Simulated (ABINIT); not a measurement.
## CuO in ABINIT: convergence with cutoff

Input of the first run (cutoff 16 Ha); the others differ in this setting and in those tied to it:

File run.abi:

```
pp_dirpath "./"
pseudos "29_Cu_19_1.7_1.9_pbe_n_v1.0.psp8, 08_O_6_1.2_1.4_pbe_n_v1.0.psp8"

acell 2.55255061 2.55255061 2.55255061 Angstrom
rprim
     1.0000000000     0.0000000000     0.0000000000
     0.0000000000     1.0000000000     0.0000000000
     0.0000000000     0.0000000000     1.0000000000
ntypat 2
znucl 29 8
natom 2
typat 1 2
xcart
     0.0621957766     0.0132504885    -0.0176882203
     2.3334799954     2.4227555834     2.4135665843
chkprim 0
chksymtnons 0
tolsym 1.0e-6

ecut 16.0

kptopt 1
ngkpt 8 8 8
nshiftk 1
shiftk 0.0 0.0 0.0

ixc 11

nband 17
occopt 4
tsmear 0.00183747

nstep 100
tolvrs 1.0e-10

iomode 3
prtwf 0
prtden 0
prteig 0
prtebands 0
enunit 2
```

Potentials or basis: SPMS NC PBE v1.0.

The run is started by

```console
$ mpirun --bind-to none -np 4 abinit run.abi > log 2>&1
```

The cell isn't the ideal one: atoms moved at random, drawn with an rms of 0.05 Å.

The cell comes from a database or a generator and needn't be the stable form of this composition.

Hardware: 4 MPI ranks on Arm Neoverse V2, with other jobs on the host.

Problem. The values tried are 16 Ha, 20 Ha, 24 Ha, 28 Ha, 34 Ha, 40 Ha, 46 Ha, 54 Ha, 64 Ha, loosest first. From which on does the largest force stay within 0.005 eV/Å of the tightest run that finished?

Solution. From 34 Ha on.

```
cutoff  energy less the tightest run (meV/atom)  largest force (eV/Å)  SCF cycles  CPU time (s)
 16 Ha                                 36294.59                 0.474          12            37
 20 Ha                                 10502.81                 0.170          11            46
 24 Ha                                  2339.22                 0.256          12            77
 28 Ha                                   383.66                 0.166          12            87
 34 Ha                                    15.50                 0.191          11           110
 40 Ha                                     0.80                 0.191          12           160
 46 Ha                                     0.12                 0.191          12           180
 54 Ha                                     0.06                 0.191          12           220
 64 Ha                                     0.00                 0.191          12           320
```

Against the tightest run, the energy stays within 1 meV/atom from 40 Ha on. The tightest run that finished is the yardstick and may itself not be fully converged.

Caveat, for the tightest run too: an odd number of electrons without spin polarisation forces a metal; a magnetic or distorted state may lie lower; the run has no spin polarisation.
